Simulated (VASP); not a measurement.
# MgO in VASP: a series of runs

Runs on MgO. Level: PBE+D3(BJ). Tasks: single point.

Everything below comes from runs of VASP 6.6.1. Logs are shortened: lines on timing, memory, paths and dates and some standing lists are left out, and cuts for length are marked.

## Step 1: The structure

The cell holds a slab with vacuum, 2 atoms: a = 3.295 Å, b = 3.295 Å, c = 28.000 Å, α = 90.00°, β = 90.00°, γ = 120.00°.

The cell was built by a generator and needn't be a form met in nature.

## Step 2: Single point, PBE+D3(BJ) (the clean substrate in the cell of the map)

INCAR reads:

```
PREC = Accurate
ENCUT = 520
EDIFF = 1E-6
ISMEAR = 0
SIGMA = 0.05
LREAL = F
LASPH = T
NELM = 100
ALGO = Fast
ISIF = 2
LWAVE = F
LCHARG = F
LDIPOL = T
IDIPOL = 3
DIPOL = 0.5 0.5 0.209
GGA = PE
IVDW = 12
NBANDS = 11
```

KPOINTS reads:

```
Automatic mesh
0
Gamma
  9 9 1
```

POSCAR reads:

```
MgO
1.0
    3.2945171172      0.0000000000      0.0000000000
   -1.6472585586      2.8531355167      0.0000000000
    0.0000000000      0.0000000000     19.1500000000
Mg O
1 1
Direct
    0.3333333333      0.6666666667      0.2088772846
    0.6666666667      0.3333333333      0.2088772846
```

Potentials or basis: VASP PAW PBE potentials, release 64 (Mg, O).

Launch:

```bash
$ cat potpaw_PBE.64/Mg/POTCAR potpaw_PBE.64/O/POTCAR > POTCAR
$ mpirun -np 1 vasp_std > vasp.out
```

OUTCAR:

```text
PREC = Accurate
   ENCUT = 520
   EDIFF = 1E-6
   ISMEAR = 0
   LREAL = F
   LASPH = T
   NELM = 100
   ISIF = 2
   GGA = PE
   IVDW = 12
 IVDW          = 12

 ion  position               nearest neighbor table
   1  0.333  0.667  0.209-   2 1.90   2 1.90   2 1.90
   2  0.667  0.333  0.209-   1 1.90   1 1.90   1 1.90

  LATTYP: Found a hexagonal cell.
 ALAT       =     3.2945171172
 C/A-ratio  =     5.8126879657

  Lattice vectors:

 A1 = (   3.2945171172,   0.0000000000,   0.0000000000)
 A2 = (  -1.6472585586,   2.8531355167,   0.0000000000)
 A3 = (   0.0000000000,   0.0000000000,  19.1500000000)

Analysis of symmetry for initial positions (statically):
=====================================================================
 Subroutine PRICEL returns:
 Original cell was already a primitive cell.

 Routine SETGRP: Setting up the symmetry group for a
 hexagonal supercell.

 Subroutine GETGRP returns: Found 12 space group operations
 (whereof  6 operations were pure point group operations)
 out of a pool of 24 trial point group operations.

The static configuration has the point symmetry C_3v.
 The point group associated with its full space group is D_3h.

Analysis of symmetry for dynamics (positions and initial velocities):
=====================================================================
 Subroutine PRICEL returns:
 Original cell was already a primitive cell.

 Routine SETGRP: Setting up the symmetry group for a
 hexagonal supercell.

 Subroutine GETGRP returns: Found 12 space group operations
 (whereof  6 operations were pure point group operations)
 out of a pool of 24 trial point group operations.

The dynamic configuration has the point symmetry C_3v.
 The point group associated with its full space group is D_3h.

 Subroutine INISYM returns: Found 12 space group operations
 (whereof  6 operations are pure point group operations),
 and found     1 'primitive' translations

----------------------------------------------------------------------------------------

                                     Primitive cell

  volume of cell :     180.0043

  direct lattice vectors                    reciprocal lattice vectors
     3.294517117  0.000000000  0.000000000     0.303534620  0.175245794  0.000000000
    -1.647258559  2.853135517  0.000000000     0.000000000  0.350491589  0.000000000
     0.000000000  0.000000000 19.150000000     0.000000000  0.000000000  0.052219321

  length of vectors
     3.294517117  3.294517117 19.150000000     0.350491589  0.350491589  0.052219321

  position of ions in fractional coordinates (direct lattice)
     0.333333333  0.666666667  0.208877285
     0.666666667  0.333333333  0.208877285

  ion indices of the primitive-cell ions
   primitive index   ion index
                 1           1
                 2           2

----------------------------------------------------------------------------------------

 KPOINTS: Automatic mesh

Automatic generation of k-mesh.
 Grid dimensions read from file:
 generate k-points for:    9    9    1

 Generating k-lattice:

  Cartesian coordinates                     Fractional coordinates (reciprocal lattice)
     0.033726069  0.019471755  0.000000000     0.111111111  0.000000000  0.000000000
     0.000000000  0.038943510  0.000000000     0.000000000  0.111111111  0.000000000
     0.000000000  0.000000000  0.052219321     0.000000000  0.000000000  1.000000000

  Length of vectors
     0.038943510  0.038943510  0.052219321

  Shift w.r.t. Gamma in fractional coordinates (k-lattice)
     0.000000000  0.000000000  0.000000000

 Subroutine IBZKPT returns following result:
 ===========================================

 Found     12 irreducible k-points:

 Following reciprocal coordinates:
            Coordinates               Weight
  0.000000  0.000000  0.000000      1.000000
  0.111111 -0.000000  0.000000      6.000000
  0.222222 -0.000000  0.000000      6.000000
  0.333333  0.000000  0.000000      6.000000
  0.444444 -0.000000  0.000000      6.000000
  0.111111  0.111111  0.000000      6.000000
  0.222222  0.111111  0.000000     12.000000
  0.333333  0.111111  0.000000     12.000000
  0.444444  0.111111  0.000000      6.000000
  0.222222  0.222222  0.000000      6.000000
  0.333333  0.222222  0.000000     12.000000
  0.333333  0.333333  0.000000      2.000000
   k-points           NKPTS =     12   k-points in BZ     NKDIM =     12   number of bands    NBANDS=     11
   number of dos      NEDOS =    301   number of ions     NIONS =      2
   total plane-waves  NPLWV = 112896
   dimension x,y,z NGX =    28 NGY =   28 NGZ =  144
   dimension x,y,z NGXF=    56 NGYF=   56 NGZF=  288
   ions per type =               1   1
   NGX,Y,Z   is equivalent  to a cutoff of  14.13, 14.13, 12.50 a.u.
   NGXF,Y,Z  is equivalent  to a cutoff of  28.26, 28.26, 25.00 a.u.
 SYSTEM =  unknown system
   PREC   = accura    normal or accurate (medium, high low for compatibility)
   ISTART =      0    job   : 0-new  1-cont  2-samecut
   ICHARG =      2    charge: 1-file 2-atom 10-const
   ISPIN  =      1    spin polarized calculation?
   LNONCOLLINEAR =      F non collinear calculations
   LSORBIT =      F    spin-orbit coupling
   LASPH  =      T    aspherical Exc in radial PAW
   ENCUT  =  520.0 eV  38.22 Ry    6.18 a.u.   6.13  6.13 35.61*2*pi/ulx,y,z
   NELM   =    100;   NELMIN=  2; NELMDL= -5     # of ELM steps
   EDIFF  = 0.1E-05   stopping-criterion for ELM
   LREAL  =      F    real-space projection
   EDIFFG = 0.1E-04   stopping-criterion for IOM
   NSW    =      0    number of steps for IOM
   IBRION =     -1    ionic relax: 0-MD 1-quasi-New 2-CG
   NFREE  =      0    steps in history (QN), initial steepest desc. (CG)
   ISIF   =      2    stress and relaxation
   ISYM   =      2    0-nonsym 1-usesym 2-fastsym
   POTIM  = 0.5000    time-step for ionic-motion
   TEBEG  =    0.0;   TEEND  =   0.0 temperature during run
   PSTRESS=    0.0 pullay stress
   NELECT =       8.0000    total number of electrons
   NUPDOWN=      -1.0000    fix difference up-down
   EMIN   =  10.00;   EMAX   =-10.00  energy-range for DOS
   EFERMI =   0.00;   METHOD = LEGACY
   ISMEAR =     0;   SIGMA  =   0.05  broadening in eV -4-tet -1-fermi 0-gaus
   EFERMI_NEDOS =   21; number of points for ismear=-14 and -15
   IALGO  =     68    algorithm
   IMIX   =      4    mixing-type and parameters
     AMIX     =   0.40;   BMIX     =  1.00
     AMIX_MAG =   1.60;   BMIX_MAG =  1.00
  volume/ion in A,a.u.               =      90.00       607.36
  Fermi-wavevector in a.u.,A,eV,Ry     =   0.579888  1.095829  4.575227  0.336270
  Thomas-Fermi vector in A             =   1.623775
   LORBIT       =      0    0 simple, 1 ext, 2 COOP (PROOUT), +10 PAW based schemes
   GGA     = PE    functional components
   LHFCALC =     F    Hartree Fock is set to
   AEXX    =    0.0000 exact exchange contribution
   IVDW    =    12    specifies the selected vdW correction
   LEPSILON=     F    determine dielectric tensor
   LRPA    =     F    only Hartree local field effects (RPA)
 non-spin polarized calculation
 RMM-DIIS sequential band-by-band and
 Gauss-broadening in eV      SIGMA  =   0.05
  energy-cutoff  :      520.00
  volume of cell :      180.00
 maximum number of plane-waves:      4914
 NGX is ok and might be reduce to    28
   NGX = 13   NGY = 13   NGZ = 71

 dipolmoment           0.000000      0.000000      0.000026 electrons x Angstroem

 number of electron       7.9999998 magnetization

 dipolmoment           0.000000      0.000000     -0.000002 electrons x Angstroem

 Free energy of the ion-electron system (eV)
  ---------------------------------------------------
  ext. energy  EPLUGINS =         0.00000000
  ---------------------------------------------------
  free energy    TOTEN  =       -10.98160129 eV

  energy without entropy =      -10.98160129  energy(sigma->0) =      -10.98160129

 E-fermi :  -4.4201     XC(G=0):  -1.9644

 val. band max:       -4.6807412450   @ k =   0.3333   0.3333   0.0000
 cond. band min:      -1.2966686683   @ k =   0.0000   0.0000   0.0000
 fundamental gap:      3.3840725767
 Fermi energy:        -4.4201051631

 k-point     1 :       0.0000    0.0000    0.0000
  band No.  band energies     occupation
      1     -20.0283      2.00000
      2      -5.6376      2.00000
      3      -5.0077      2.00000
      4      -5.0077      2.00000
      5      -1.2967      0.00000
      6       0.3507      0.00000
      7       0.8728      0.00000
      8       1.7886      0.00000
      9       1.8192      0.00000
     10       3.7161      0.00000
     11       3.7525      0.00000

 k-point     2 :       0.1111   -0.0000    0.0000
  band No.  band energies     occupation
      1     -19.9822      2.00000
      2      -5.5486      2.00000
      3      -5.3314      2.00000
      4      -5.0355      2.00000
      5      -0.9304      0.00000
      6       0.5296      0.00000
      7       1.1103      0.00000
      8       2.0146      0.00000
      9       2.0484      0.00000
     10       3.8900      0.00000
     11       4.0117      0.00000

 k-point     3 :       0.2222   -0.0000    0.0000
  band No.  band energies     occupation
      1     -19.8630      2.00000
      2      -5.9950      2.00000
      3      -5.3122      2.00000
      4      -5.1043      2.00000
      5      -0.0498      0.00000
      6       1.0464      0.00000
      7       1.8106      0.00000
      8       2.6000      0.00000
      9       2.7900      0.00000
     10       4.4095      0.00000
     11       4.7412      0.00000
[... 99 lines left out ...]
 k-point    11 :       0.3333    0.2222    0.0000
  band No.  band energies     occupation
      1     -19.5898      2.00000
      2      -6.6683      2.00000
      3      -5.8189      2.00000
      4      -4.7336      2.00000
      5       3.2295      0.00000
      6       3.2676      0.00000
      7       4.6904      0.00000
      8       5.2083      0.00000
      9       5.2108      0.00000
     10       5.8150      0.00000
     11       6.0267      0.00000

 k-point    12 :       0.3333    0.3333    0.0000
  band No.  band energies     occupation
      1     -19.5654      2.00000
      2      -6.3622      2.00000
      3      -6.2713      2.00000
      4      -4.6807      2.00000
      5       3.9836      0.00000
      6       4.3412      0.00000
      7       4.4918      0.00000
      8       4.7800      0.00000
      9       5.7340      0.00000
     10       6.4069      0.00000
     11       6.9334      0.00000

------------------------ aborting loop because EDIFF is reached ----------------------------------------

 vacuum level on the upper side and lower side of the slab       (xc-potential included)        -0.212        -0.217

 Edisp (eV)   -0.16057

 E8    (eV) :    -0.0668

  FORCE on cell =-STRESS in cart. coord.  units (eV):
  Direction    XX          YY          ZZ          XY          YZ          ZX
  --------------------------------------------------------------------------------------
  -------------------------------------------------------------------------------------
  Total      -0.03944    -0.03944    -0.02197     0.00000     0.00000     0.00000
  in kB      -0.35106    -0.35106    -0.19555     0.00000     0.00000     0.00000
  external pressure =       -0.30 kB  Pullay stress =        0.00 kB

 VOLUME and BASIS-vectors are now :
 -----------------------------------------------------------------------------
  energy-cutoff  :      520.00
  volume of cell :      180.00
      direct lattice vectors                 reciprocal lattice vectors
     3.294517117  0.000000000  0.000000000     0.303534620  0.175245794  0.000000000
    -1.647258559  2.853135517  0.000000000     0.000000000  0.350491589  0.000000000
     0.000000000  0.000000000 19.150000000     0.000000000  0.000000000  0.052219321

 POSITION                                       TOTAL-FORCE (eV/Angst)
 -----------------------------------------------------------------------------------
     -0.00000      1.90209      4.00000         0.000000      0.000000     -0.000000
      1.64726      0.95105      4.00000        -0.000000     -0.000000      0.000000
 -----------------------------------------------------------------------------------
    total drift:                               -0.000001      0.000001     -0.000004

  FREE ENERGIE OF THE ION-ELECTRON SYSTEM (eV)
  ---------------------------------------------------
  free  energy   TOTEN  =       -11.1421734532 eV

  energy  without entropy=      -11.1421734532  energy(sigma->0) =      -11.14217345

 vacuum level on the upper side and lower side of the slab         0.689         0.689
```

Run time: 45 s. Hardware: 1 thread of Intel Xeon Platinum 8375C at 2.90GHz (Ice Lake), shared host; peak memory 0.33 GiB.

Results:

- Free energy: -11.1422 eV
- Band gap on the k mesh: 3.38 eV, indirect (least direct gap 3.71 eV)
- Dispersion energy per atom: -0.080 eV

## Step 3: Single point, PBE+D3(BJ)

INCAR reads:

```
PREC = Accurate
ENCUT = 520
EDIFF = 1E-7
ISMEAR = 0
SIGMA = 0.02
LREAL = F
LASPH = T
NELM = 100
ALGO = Fast
ISIF = 2
LWAVE = F
LCHARG = F
LDIPOL = T
IDIPOL = 3
DIPOL = 0.5 0.5 0.500
GGA = PE
IVDW = 12
NBANDS = 11
```

KPOINTS is that of step 2.

POSCAR reads:

```
MgO
1.0
    3.2945171183      0.0000000000      0.0000000000
   -1.6472585592      2.8531355176      0.0000000000
    0.0000000000      0.0000000000     28.0000000000
Mg O
1 1
Direct
    0.3333333333      0.6666666667      0.5000000000
    0.6666666667      0.3333333333      0.5000000000
```

Potentials or basis: VASP PAW PBE potentials, release 64 (Mg, O).

Launch:

```bash
$ cat potpaw_PBE.64/Mg/POTCAR potpaw_PBE.64/O/POTCAR > POTCAR
$ mpirun -np 1 vasp_std > vasp.out
```

Run time: 96 s. Hardware: 1 thread of AMD EPYC 7R13 (Zen 3), shared host; peak memory 0.39 GiB.

Results (log left out):

| Quantity | Value |
| --- | --- |
| Free energy | -11.1420 eV |
| Band gap on the k mesh | 3.38 eV, indirect (least direct gap 3.71 eV) |
| Dispersion energy per atom | -0.080 eV |

Levels at points of the mesh, in eV from the valence-band top:
```tsv
k point	band 1	band 2	band 3	band 4	band 5	band 6	band 7	band 8
(0.00, 0.00, 0.00)	-15.35	-0.96	-0.33	-0.33	3.38	5.02	5.54	5.88
```
